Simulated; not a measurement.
The elements of this relaxed trial crystal are hidden behind letters.

```
lattice vectors (Å)
  -1.4577    1.4577    6.3082
   1.4577   -1.4577    6.3082
   1.4577    1.4577   -6.3082
fractional positions
X 0.0000 0.0000 0.0000
Z 0.6687 0.6687 0.0000
Z 0.3313 0.3313 0.0000
Q 0.5000 0.5000 0.0000
Q 0.8288 0.8288 0.0000
Q 0.1712 0.1712 0.0000
```

Theory: DFT PBE, scalar-relativistic, plane waves, PAW. Plane waves to 420 eV, an 18×18×18 mesh through Γ for the 6-atom cell and 0.10 eV Gaussian smearing; no spin polarisation.

```
Space group                                 : I4/mmm (No. 139)
Conventional cell                           : a = 2.915 Å, c = 12.616 Å
Volume per atom                             : 8.94 Å³
Density                                     : 4.46 g/cm³
Energy over the elements                    : −1.25 eV/atom
Gap on the 18×18×18 mesh of the 6-atom cell : 0 eV (a metal)
```

Energies are uncorrected and count from the elements' standard states at the same level.

Question: X is a d-block element of period 4, Z is a p-block element of period 3 and Q is a p-block element of period 2. Which elements are they?

Answer: X = Ti, Z = Al, Q = N, so the formula is TiAl2N3. Density times volume gives a mean mass of 4.46 × 8.94/1.6605 = 24.0 u per atom, and this set has 24.0 u. Ti is surrounded by 6 N at 2.06–2.16 Å, 4 Ti at 2.92 Å and 8 Al at 2.96 Å; around Al lie 6 N at 2.02–2.13 Å, 8 Al at 2.91–2.92 Å and 4 Ti at 2.96 Å; N on a site of symmetry 4/mmm is surrounded by 4 Ti at 2.06 Å and 2 Al at 2.13 Å; 1 more site not described. Other sets within the hints have nearly the same mass, so mass alone doesn't settle it; this one was computed.

Symmetry constrained the relaxation, so the result can be a saddle point. Another cell of TiAl2N3 relaxed alike, in P-3m1, lies 42 meV/atom lower, so this cell isn't the stable form at this level.

Wall-clock times with 6 atoms in the input, where recorded: PBE single point, 23 s; PBE cell relaxation (3 runs), 32 s to 2.6 min each. They ran on one thread of Intel Xeon Platinum 8259CL (Skylake/Cascade Lake). Launch command: `dft run input.yaml --threads 1 --pin off --max-ram 2560MiB --backend cpu --events-out ev --progress --plain --runs-dir out`. The times give a sense of scale, and aren't a controlled comparison. The hosts were shared with other jobs. The program was a development build.
